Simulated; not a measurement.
## Calculated with an electronic-structure code: TlFeGe2, settings compared

input.yaml:

```yaml
crystal:
  lattice:
    - [0.0, 5.166129, 0.0]
    - [5.633339, -2.583064, 0.0]
    - [3.158246, 0.0, -5.898759]
  atoms:
    - { symbol: Ge, position: [0.5357, 0.0714, 0.7101] }
    - { symbol: Ge, position: [0.4643, 0.9286, 0.2899] }
    - { symbol: Tl, position: [0.1752, 0.3504, 0.3686] }
    - { symbol: Tl, position: [0.8248, 0.6496, 0.6314] }
    - { symbol: Fe, position: [0.2493, 0.0, 0.0] }
    - { symbol: Fe, position: [0.7507, 0.0, 0.0] }
    - { symbol: Ge, position: [0.1783, 0.3566, 0.9093] }
    - { symbol: Ge, position: [0.8217, 0.6434, 0.0907] }
  symmetry: { tolerance: 0.0003 }
kpoints:
  mp_grid: { grid: [4, 4, 3], shift: [0, 0, 0] }
magnetization:
  spin_polarized: false
scf:
  occupations: { method: fermi_dirac }
hamiltonian:
  pseudopotentials: { kind: paw }
  xc: r2scan
basis:
  ecutwfc: 500
output:
  forces: true
  stress: true
  eigenvalues: true
```

Run with:

```bash
dft run input.yaml --threads 1 --pin off --max-ram 2560MiB --backend cpu --events-out ev --progress --plain --runs-dir out
```

Origin of the cell: a known structure type with other elements, at an estimated volume, so it need not be a known compound.

The smearing width isn't typed, so it takes its default of 0.1 eV.

Output of this run (shortened):

```
Pseudopotentials: kind: paw
Pseudopotential: Ge, paw, valence charge 14, recommended cutoff 500 eV (meta_gga), Ge.paw
Pseudopotential: Tl, paw, valence charge 13, recommended cutoff 500 eV (meta_gga), Tl.paw
Pseudopotential: Fe, paw, valence charge 16, recommended cutoff 500 eV (meta_gga), Fe.paw
Functional definition: r2SCAN
  exchange = r2scan_x(k0 = k0, k1 = k1, a1 = a1)
  correlation = r2scan_c
Crystal: 8 atoms, lattice volume = 171.669 Å³
Basis set: ecut = 500 eV, 4379 PW (Γ), exchange–correlation on 160×192×200 points (64 copies of the dense FFT grid, shifted against one another)
Bands: 69, of which v1, the nominal top of the filled ones, is band 57 counted from 1 (56 counted from 0)
Symmetry: 4 space group operations
[… 11 lines left out …]
Initial density: superposition of atomic densities (neutral atoms: chi_scale 0, normalization atom), corrected by the library's trained network
Functional: x = r2scan, c = r2scan; τ floored in thin density (d = 2e-4 eV/Å³)
SCF iter   1: F=—  HF=-49095.004191 eV  Δρ=9.54e-3  dr2=1.07e-1  dr2_τ=1.48e-1  defer=7
SCF iter   2: F=—  HF=-49095.183238 eV  Δρ=2.00e-2  dr2=7.94e-1  dr2_τ=7.00e-3  defer=28
SCF iter   3: F=—  HF=-49095.163215 eV  Δρ=1.32e-2  dr2=3.09e-1  dr2_τ=3.74e-3  defer=28
SCF iter   4: F=—  HF=-49095.148935 eV  Δρ=4.55e-3  dr2=3.38e-2  dr2_τ=5.51e-4  defer=28
SCF iter   5: F=—  HF=-49095.147290 eV  Δρ=1.99e-3  dr2=6.91e-3  dr2_τ=1.13e-4  defer=28
[… 2 lines left out …]
SCF iter   8: F=—  HF=-49095.147192 eV  Δρ=2.13e-4  dr2=8.41e-5  dr2_τ=8.26e-7  defer=28
SCF iter   9: F=—  HF=-49095.147170 eV  Δρ=2.74e-5  dr2=1.95e-6  dr2_τ=2.00e-8  defer=28
SCF iter  10: F=—  HF=-49095.147171 eV  Δρ=4.06e-5  dr2=3.28e-6  dr2_τ=2.88e-8  defer=28
SCF iter  11: F=—  HF=-49095.147171 eV  Δρ=1.13e-5  dr2=3.03e-7  dr2_τ=5.06e-9  defer=28
SCF iter  12: F=-49095.147171 eV  HF=-49095.147171 eV  Δρ=5.35e-6  dr2=4.95e-8  dr2_τ=5.90e-10
SCF 1 converged in 12 iterations: F = -49095.147171 eV  dr2 = 4.95e-8
SCF converged after 12 iterations
Free energy (F): -49095.147171 eV
Harris-Foulkes:  -49095.147171 eV  (|F-HF|=4.24e-8)
Internal energy: -49094.972020 eV  (E = F + TS)
E sigma→0 (E₀):  -49095.059596 eV
Entropy (-TS):   -0.175150 eV (-21.894 meV/atom)
Fermi energy:    9.822313 eV
--- Per-component energies (eV) ---
  E_band       = -1243.439295
  E_kinetic    = 1828.902959
  E_local      = -18877.435298  (includes V_loc(G=0)·N_el)
  E_nonlocal   = 2744.989229
  E_hartree    = 8201.748939
  E_xc         = -942.391786
  E_vxc        = -925.350706  (∫ρ·V_xc dr)
  E_paw        = -31264.557225  (= ΣΔE_a)
  E_vpaw       = -2482.692969  (= ΣTr[D̂ρ^β])
  E_aug_tail   = 0.000621  (compensation charges beyond the density's cutoff)
  E_vtau       = 64.670944  (kinetic-family band-sum trace: ∫τ·v_τ [+ j·A + Jᵃ·Aᵃ] dr)
  E_ewald      = -10783.386968
  E_core_change = -2.842491  (= ΣΔE_core)
  E_smearing   = -0.175150  (= −TS)
  Σ components = -49095.147171   (vs F -49095.147171, Δ=0.00e0)
--- Forces (eV/Å), atoms counted from 1 ---
  atom   1  Ge    -0.862580    -0.000000     1.025208
[… 2 lines left out …]
  atom   4  Tl     0.200597     0.000000     0.093964
  atom   5  Fe     0.000000    -0.316536     0.000000
  atom   6  Fe    -0.000000     0.316536    -0.000000
  atom   7  Ge     0.630498     0.000000     0.271623
  atom   8  Ge    -0.630498    -0.000000    -0.271623
  max |Σ_I F_I| component: 0.00e0 eV/Å
--- Stress (GPa, compression-positive) ---
        4.059179      -0.000000       0.269310
       -0.000000       5.752681      -0.000000
        0.269311      -0.000000       1.976910
  P = ⅓ Tr σ = 3.9296 GPa (39.296 kbar)
```

The same input was run again with these changes:

1. `scf.convergence.dr2_threshold` default → 0.0001; `accuracy` default → high
2. `scf.algorithm` default → direct_min
3. `scf.n_extra_bands` default → 2
4. `kpoints.mp_grid.grid` [4, 4, 3] → [3, 3, 2]

```
 run        end  SCF iterations  P (GPa)  max force component (eV/Å)  gap on mesh (eV)  moment (μB)  ΔE(σ→0) (meV/atom)
base  converged              12     3.93                       1.025              none            –                   0
   1  converged               9     3.93                       1.026              none            –                0.00
   2  converged               7     3.93                       1.025              none            –                0.00
   3  converged              12     3.93                       1.025              none            –               -0.01
   4  converged              12     4.26                       1.214              none            –               16.56
```

Energies are compared only where functional, datasets, charge and starting cell are the same.

Not properties of the system: run 4 (too coarse or loose: `kpoints.mp_grid.grid` = [3, 3, 2]).

Caveats of the base run: no spin polarisation, so a magnetic state may lie lower; no spin-orbit coupling, though heavy elements are present; the k mesh is coarse if the cell is a metal.

Run 1: the SCF threshold is loose for forces.

Time of the base run: 20 s on 1 thread of Intel(R) Xeon(R) Platinum 8559C (Emerald Rapids), on a shared host, peak memory 1 GiB, from the program's own first density.
